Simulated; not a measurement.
Here is an unrelaxed guess for LuCl3.

```yaml
crystal:
  lattice:
    - [0.00000, 4.01790, 4.01790]
    - [4.01790, 0.00000, 4.01790]
    - [4.01790, 4.01790, 0.00000]
  atoms:
    - { symbol: Lu, position: [0.00000, 0.00000, 0.00000] }
    - { symbol: Cl, position: [0.25000, 0.25000, 0.25000] }
    - { symbol: Cl, position: [0.75000, 0.75000, 0.75000] }
    - { symbol: Cl, position: [0.50000, 0.50000, 0.50000] }
```

Method: DFT PBE, scalar-relativistic, plane waves, PAW. Settings: cutoff 420 eV, Γ-centred mesh 4×4×4 on the computed 4-atom cell, Gaussian smearing of 0.10 eV; no spin polarisation.

The zero of energy is the elements' standard structures at the same level (Cl₂ as a molecule); no fitted shifts are applied.

Problem. How far from equilibrium is it?

Solution. The pressure is -10.9 GPa (it wants to contract), the largest force is 0.00 eV/Å (symmetry fixes the atoms), and the energy is −0.90 eV/atom against the elements. The shortest distance is 3.48 Å.

Problem. Is it a good guess?

Solution. A rough one: relaxing gains about 0.65 eV/atom in 7 ionic steps and ends at −1.542 eV/atom on the finer mesh. The symmetry stays Fm-3m (No. 225). The end has the BiF3 (D0_3) type. The volume per atom shrinks by 37.8 %, from 32.4 to 20.2 Å³. The shortest distance goes from 3.48 Å (Lu–Cl and Cl–Cl) to 2.97 Å (Lu–Cl and Cl–Cl). Conventional cell: a = 6.861 Å. Lu has 8 Cl at 2.97 Å and 6 Cl at 3.43 Å; Cl on a site of symmetry -43m is surrounded by 4 Cl at 2.97 Å, 4 Lu at 2.97 Å and 6 Cl at 3.43 Å; around Cl on a site of symmetry m-3m lie 8 Cl at 2.97 Å and 6 Lu at 3.43 Å.

The last run used an 8×8×8 mesh for its 4-atom cell and Gaussian smearing of 0.02 eV. The relaxation can't lower the symmetry of the start, and the grade says only how near the guess is to its own end. A structure relaxed within its symmetry needn't be a true minimum.

Wall-clock times with 4 atoms in the input, where recorded: PBE single point, 2.1 s; PBE cell relaxation (2 runs), 11 to 12 s each. They ran on one thread of Arm Neoverse V1. Launch command: `dft run input.yaml --threads 1 --pin off --max-ram 2048MiB --backend cpu --events-out ev --progress --plain --runs-dir out`. The times give a sense of scale, and aren't a controlled comparison. The hosts were shared, so the times are rough. The program was a development build.
